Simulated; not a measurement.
## Energy ranking of Mg3TiN3 structures

Theory: DFT PBE, scalar-relativistic, plane waves, PAW. Settings: cutoff 420 eV, Γ-centred meshes spaced at most about 0.3 Å⁻¹, and about 0.25 Å⁻¹ or finer for metals (2π included), Gaussian smearing. Cells run with spin keep no moment; the others have no spin polarisation.

Formation energies are uncorrected and refer to the elements' standard structures at the same level (N₂ as a molecule).

These are static total energies at zero pressure. Only the structures computed here compete, so a lower one can exist. For metals, differences of a few meV/atom aren't resolved. A magnetic state wasn't ruled out in cells without spin, among them Pm-3m.

Invented guesses were relaxed alike, and ends that match in structure were merged. ΔE counts from the first row. Coordination counts N atoms around Mg and Ti (those within 1.25 times the shortest such distance or 1.15 times the sum of covalent radii; a slash parts the counts of unlike sites). The ends were matched against large subsets of the Crystallography Open Database and the Materials Project, so a missing match doesn't prove that a structure is unreported.

```csv
#,reached from,type and space group,atoms,Å³/atom,coordination,ΔE (meV/atom),gap on mesh (eV),in databases
1,random cell,Pm-3m (No. 221),7,11.4,"Mg 4, Ti 6",0,0.00,no match
2,a cell proposed by chemical analogy,Cmcm (No. 63),14,12.8,"Mg 4/5, Ti 3",2,0.00,no match
3,"a cell proposed by chemical analogy, changed on relaxing",P6_3/mmc (No. 194),14,13.8,"Mg 4, Ti 3",2,0.00,no match
```

The first two are tied within the noise. The first: Space group Pm-3m (No. 221), cubic, a = 4.304 Å. Mg has 4 N at 2.15 Å, 4 Ti at 3.04 Å and 8 Mg at 3.04 Å; around Ti lie 6 N at 2.15 Å and 12 Mg at 3.04 Å; around N lie 2 Ti at 2.15 Å and 4 Mg at 2.15 Å. Its energy over the elements is −0.84 eV/atom. It lies below the elements, which doesn't yet make it stable against other compounds or structures. An observed structure of this formula, if there is one, may be missing.

```
Mg Ti N
1.0
     4.30445    0.00000    0.00000
     0.00000    4.30445    0.00000
     0.00000    0.00000    4.30445
Mg Ti N
3 1 3
Direct
  0.00000 0.50000 0.50000
  0.50000 0.00000 0.50000
  0.50000 0.50000 0.00000
  0.00000 0.00000 0.00000
  0.50000 0.00000 0.00000
  0.00000 0.50000 0.00000
  0.00000 0.00000 0.50000
```

The second: Space group Cmcm (No. 63), orthorhombic, a = 8.066 Å, b = 10.307 Å, c = 4.307 Å. Mg on a site of symmetry m2m has 5 N at 2.16–2.35 Å, 8 Mg at 2.95–3.04 Å and 2 Ti at 3.04 Å; around Mg on a site of symmetry m lie 4 N at 2.15–2.18 Å, 5 Mg at 2.95–3.04 Å, 1 N at 3.01 Å and 3 Ti at 3.03 Å; Ti is surrounded by 3 N at 1.88–1.93 Å and 8 Mg at 3.03–3.04 Å; N on a site of symmetry m2m is surrounded by 1 Ti at 1.93 Å and 5 Mg at 2.15–2.25 Å; 1 more site not described. Counting N atoms around Mg and Ti, the first has Mg 4, Ti 6 and the second has Mg 4/5, Ti 3. Cells relaxed within their symmetry can be saddle points.

```yaml
crystal:
  lattice:
    - [4.03319, -5.15372, 0.00000]
    - [4.03319, 5.15372, 0.00000]
    - [0.00000, 0.00000, 4.30681]
  atoms:
    - { symbol: Mg, position: [0.40147, 0.59853, 0.75000] }
    - { symbol: Mg, position: [0.33396, 0.13559, 0.75000] }
    - { symbol: Mg, position: [0.86441, 0.66604, 0.75000] }
    - { symbol: Mg, position: [0.59853, 0.40147, 0.25000] }
    - { symbol: Mg, position: [0.13559, 0.33396, 0.25000] }
    - { symbol: Mg, position: [0.66604, 0.86441, 0.25000] }
    - { symbol: Ti, position: [0.80713, 0.19287, 0.75000] }
    - { symbol: Ti, position: [0.19287, 0.80713, 0.25000] }
    - { symbol: N, position: [0.62020, 0.37980, 0.75000] }
    - { symbol: N, position: [0.09722, 0.32078, 0.75000] }
    - { symbol: N, position: [0.67922, 0.90278, 0.75000] }
    - { symbol: N, position: [0.37980, 0.62020, 0.25000] }
    - { symbol: N, position: [0.90278, 0.67922, 0.25000] }
    - { symbol: N, position: [0.32078, 0.09722, 0.25000] }
```
